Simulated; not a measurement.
# HfZr2Te6: further runs on a relaxed guess

Aim: for this structure of HfZr2Te6, see how the gap depends on the level of theory.

Computed with an electronic-structure code (DFT PBE, scalar-relativistic, plane waves, PAW, unless a step names another level, unless a step's input says otherwise).

1 further run of the same task is left out (set aside as unsound or not needed). Runs told in other sessions of the task aren't counted.

## Step 1: The starting structure

The structure is trigonal, space group P-31m (No. 162). The conventional cell has a = 6.894 Å, b = 6.894 Å, c = 7.113 Å, α = 90.00°, β = 90.00°, γ = 120.00°. Zr (site symmetry 32) has 6 Te at 2.92 Å in its first shell of neighbours. Hf (site symmetry -3m) has 6 Te at 2.90 Å in its first shell of neighbours. Te (site symmetry m) has 1 Hf at 2.90 Å and 2 Zr at 2.92 Å in its first shell of neighbours.

As a file:

```
CELL_PARAMETERS angstrom
6.89442 0.00000 0.00000
-3.44721 5.97074 0.00000
0.00000 0.00000 7.11338
ATOMIC_POSITIONS crystal
Zr 0.33333 0.66667 0.00000
Zr 0.66667 0.33333 0.00000
Hf 0.00000 0.00000 0.00000
Te 0.66874 0.00000 0.74895
Te 0.33126 0.33126 0.74895
Te 0.00000 0.66874 0.74895
Te 0.33126 0.00000 0.25105
Te 0.00000 0.33126 0.25105
Te 0.66874 0.66874 0.25105
```

The cell was relaxed beforehand at this level, from a generated guess; it needn't be the stable form of this composition. At a tolerance of 0.05 Å it has space group P-31m (No. 162); it has 32.54 Å³/atom, an uncorrected energy of -0.87 eV/atom over the elements and, on its mesh, gap none (metal).

## Step 2: The same geometry with r2SCAN

Input file input.yaml:

```yaml
crystal:
  lattice:
    - [6.894416804, 0.0, 0.0]
    - [-3.447208402, 5.9707400965, 0.0]
    - [0.0, 0.0, 7.1133821]
  atoms:
    - { symbol: Zr, position: [0.3333333333, 0.6666666667, 0.0] }
    - { symbol: Zr, position: [0.6666666667, 0.3333333333, 0.0] }
    - { symbol: Hf, position: [0.0, 0.0, 0.0] }
    - { symbol: Te, position: [0.668741, 0.0, 0.748954] }
    - { symbol: Te, position: [0.331259, 0.331259, 0.748954] }
    - { symbol: Te, position: [0.0, 0.668741, 0.748954] }
    - { symbol: Te, position: [0.331259, 0.0, 0.251046] }
    - { symbol: Te, position: [0.0, 0.331259, 0.251046] }
    - { symbol: Te, position: [0.668741, 0.668741, 0.251046] }
basis:
  ecutwfc: 500
kpoints:
  mp_grid: { grid: [6, 6, 6] }
  band_path:
    path:
      - [[0.0, 0.0, 0.0], [0.5, 0.0, 0.0], [0.33333333, 0.33333333, 0.0], [0.0, 0.0, 0.0], [0.0, 0.0, 0.5], [0.5, 0.0, 0.5], [0.33333333, 0.33333333, 0.5], [0.0, 0.0, 0.5]]
      - [[0.5, 0.0, 0.5], [0.5, 0.0, 0.0]]
      - [[0.33333333, 0.33333333, 0.5], [0.33333333, 0.33333333, 0.0], [0.33333333, 0.33333333, -0.5]]
    npoints: 14
hamiltonian:
  xc: r2scan
scf:
  occupations: { method: gaussian, width: 0.1 }
  n_extra_bands: 22
output:
  forces: true
  stress: true
  eigenvalues: true
  populations: true
  dos: { projected: true, de: 0.02, nscf_kmesh: { grid: [8, 8, 8] } }
  bader: true
  write_density: true
  write_potential: true
  elf: true
  volumetric_format: npy
```

Started as:

```sh
$ dft run input.yaml --threads 4 --pin off --max-ram 8192MiB --backend cpu --events-out ev --progress --plain --runs-dir out
```

Before running it: what results should come out? Wanted: gap; states at the Fermi level; Bader charges.

The runs gave:

| quantity | value |
| --- | --- |
| gap (r2SCAN) | none (metal) |
| states at the Fermi level (r2SCAN) | 0.85 per eV per cell |
| Bader charges (r2SCAN) | Zr +1.78, Hf +1.81, Te -0.89 e |

All levels find a metal. Spin-orbit coupling is left out, which matters for the bands of Hf, Te.

Run times: 3 of the runs behind this (inputs of 9 atoms) took 13 s to 2.5 min of wall time each, on 4 threads of Arm Neoverse V1. Among them: PBE cell relaxation, 29 s; r2SCAN single point, 2.5 min. Each time covers all that its run computed. The hosts were shared, so the times are rough. The program was a development build.
